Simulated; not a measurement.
All numbers below come from DFT PBE, scalar-relativistic, plane waves, PAW. Settings: cutoff 420 eV, Γ-centred meshes spaced at most about 0.3 Å⁻¹, and about 0.25 Å⁻¹ or finer for metals (2π included), Gaussian smearing. No spin polarisation.

Temperature and zero-point effects are left out.

Compare these two cells of Sn₂TeAs₂, each relaxed at this level.

A.

```cif
data_structure
_symmetry_space_group_name_H-M 'P3m1'
_symmetry_Int_Tables_number 156
_cell_length_a 4.0913
_cell_length_b 4.0913
_cell_length_c 9.1753
_cell_angle_alpha 90.000
_cell_angle_beta 90.000
_cell_angle_gamma 120.000
_cell_volume 133.01
loop_
_atom_site_label
_atom_site_type_symbol
_atom_site_symmetry_multiplicity
_atom_site_Wyckoff_symbol
_atom_site_fract_x
_atom_site_fract_y
_atom_site_fract_z
_atom_site_occupancy
Sn1 Sn 1 a 0.00000 0.00000 0.20014 1
Sn2 Sn 1 b 0.33333 0.66667 0.82282 1
Te1 Te 1 a 0.00000 0.00000 0.61867 1
As1 As 1 b 0.33333 0.66667 0.35740 1
As2 As 1 c 0.66667 0.33333 0.00098 1
```

B.

```cif
data_structure
_symmetry_space_group_name_H-M 'I4/mmm'
_symmetry_Int_Tables_number 139
_cell_length_a 5.3668
_cell_length_b 5.3668
_cell_length_c 9.1859
_cell_angle_alpha 90.000
_cell_angle_beta 90.000
_cell_angle_gamma 90.000
_cell_volume 264.58
loop_
_atom_site_label
_atom_site_type_symbol
_atom_site_symmetry_multiplicity
_atom_site_Wyckoff_symbol
_atom_site_fract_x
_atom_site_fract_y
_atom_site_fract_z
_atom_site_occupancy
Sn1 Sn 4 d 0.00000 0.50000 0.25000 1
Te1 Te 2 a 0.00000 0.00000 0.00000 1
As1 As 4 e 0.50000 0.50000 0.13672 1
```

Question: Which form is favoured at zero pressure, and by what margin per atom?

Answer: B is lower, by 7 meV/atom. A has space group P3m1 (No. 156), 26.6 Å³/atom and no gap on its mesh; B has space group I4/mmm (No. 139), 26.5 Å³/atom and no gap. Counting As or Te atoms around Sn (for each partner element, those within 1.25 times its shortest distance or 1.15 times the sum of covalent radii, where it is the nearest in units of that sum or under 1.3; a plus sign parts groups by distance over the sum of covalent radii), A has Sn 6 and B has Sn 4+4. B holds As–As pairs (shortest 2.51 Å); in A the shortest As–As distance is 4.03 Å. In A, around Sn on its first site lie 3 As at 2.77 Å and 3 As at 2.99 Å; Te has 3 Sn at 3.01 Å and 3 As at 3.37 Å; around As on its first site lie 3 Sn at 2.77 Å and 3 Te at 3.37 Å; 2 more sites not described. In B, around Sn lie 4 As at 2.88 Å and 4 Te at 3.53 Å; Te has 2 As at 3.34 Å and 8 Sn at 3.53 Å; around As lie 1 As at 2.51 Å, 4 Sn at 2.88 Å and 1 Te at 3.34 Å. Both come from invented guesses. The lowest form computed isn't among them: it has space group Amm2 (No. 38), 29.0 Å³/atom and lies 15 meV/atom below the best shown.

The k mesh leaves some 4 meV/atom of noise in the energy of each metallic cell. No dispersion correction is applied, so the spacing and binding between layers, chains or molecules are poorly described (P3m1), and this can change margins and order among such cells. These runs have no spin–orbit coupling, which can matter for Te. The zero gap of P3m1 may come from the functional, which often closes small gaps. Cells relaxed within their symmetry can be saddle points. Some candidate types were left out of the draw beforehand, so a known form may be missing.
